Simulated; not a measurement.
Method: DFT PBE, scalar-relativistic, plane waves, PAW. All cells share a 420 eV cutoff and Γ-centred k meshes spaced at most about 0.3 Å⁻¹ (about 0.25 or finer for metals, 2π included). Spin is collinear in cells that carry moments; the others ran without spin or lost their moments.

Each guess is relaxed in cell and atoms at zero pressure, on a coarse mesh first where it starts far from rest and then on a converged one. The steps can't lower the symmetry of the start, but it can rise. Energies are static (0 K, no zero-point motion).

Two unrelaxed guesses for CsSi₂N₃:

A.

```
CELL_PARAMETERS angstrom
3.91077 0.00000 0.00000
0.00000 3.91077 0.00000
0.00000 0.00000 8.21167
ATOMIC_POSITIONS crystal
Cs 0.00000 0.00000 0.50000
Si 0.50000 0.50000 0.00000
Si 0.00000 0.00000 0.00000
N 0.00000 0.00000 0.17007
N 0.00000 0.00000 0.82993
N 0.50000 0.50000 0.50000
```

B.

```
CELL_PARAMETERS angstrom
5.62691 0.00000 0.00000
-2.81345 4.87304 0.00000
0.00000 0.00000 4.24043
ATOMIC_POSITIONS crystal
Cs 0.00000 0.00000 0.00000
Si 0.66667 0.33333 0.00000
Si 0.33333 0.66667 0.00000
N 0.50000 0.00000 0.50000
N 0.50000 0.50000 0.50000
N 0.00000 0.50000 0.50000
```

Question: Do they relax into the same structure? If not, which is lower?

Answer: No. B ends lower, by 0.94 eV/atom. A: P4/mmm at 20.9 Å³/atom → P4/mmm at 24.4 Å³/atom; B: P6/mmm at 19.4 Å³/atom → P6/mmm at 11.7 Å³/atom. The shortest distance is 1.63 Å (Si–N) in the end of A and 2.09 Å (Si–N) in the end of B. End of A. Conventional cell: a = 3.941 Å, c = 9.412 Å. Cs has 4 N at 2.79 Å and 2 N at 3.08 Å; Si on its first site is surrounded by 4 Si at 2.79 Å and 8 N at 3.23 Å; N on a site of symmetry 4mm has 1 Si at 1.63 Å, 1 Cs at 3.08 Å and 4 Si at 3.23 Å; 2 more sites not described. End of B. Conventional cell: a = 5.443 Å, c = 2.741 Å. Cs is surrounded by 2 Cs at 2.74 Å, 12 N at 3.05 Å and 6 Si at 3.14 Å; Si has 6 N at 2.09 Å, 2 Si at 2.74 Å, 3 Cs at 3.14 Å and 3 Si at 3.14 Å; around N lie 4 Si at 2.09 Å, 6 N at 2.72–2.74 Å and 4 Cs at 3.05 Å.

Ends held by symmetry can be saddle points. Neither end is the lowest form computed: that has space group P-3m1 (No. 164) and lies 0.84 eV/atom below the better end. Even the lowest of the cells shown lies +0.63 eV/atom against the elements. A magnetic state wasn't ruled out in cells without spin, among them P6/mmm. Another magnetic order may lie lower. Some types were kept out of the candidates beforehand, so the set may lack a known form.
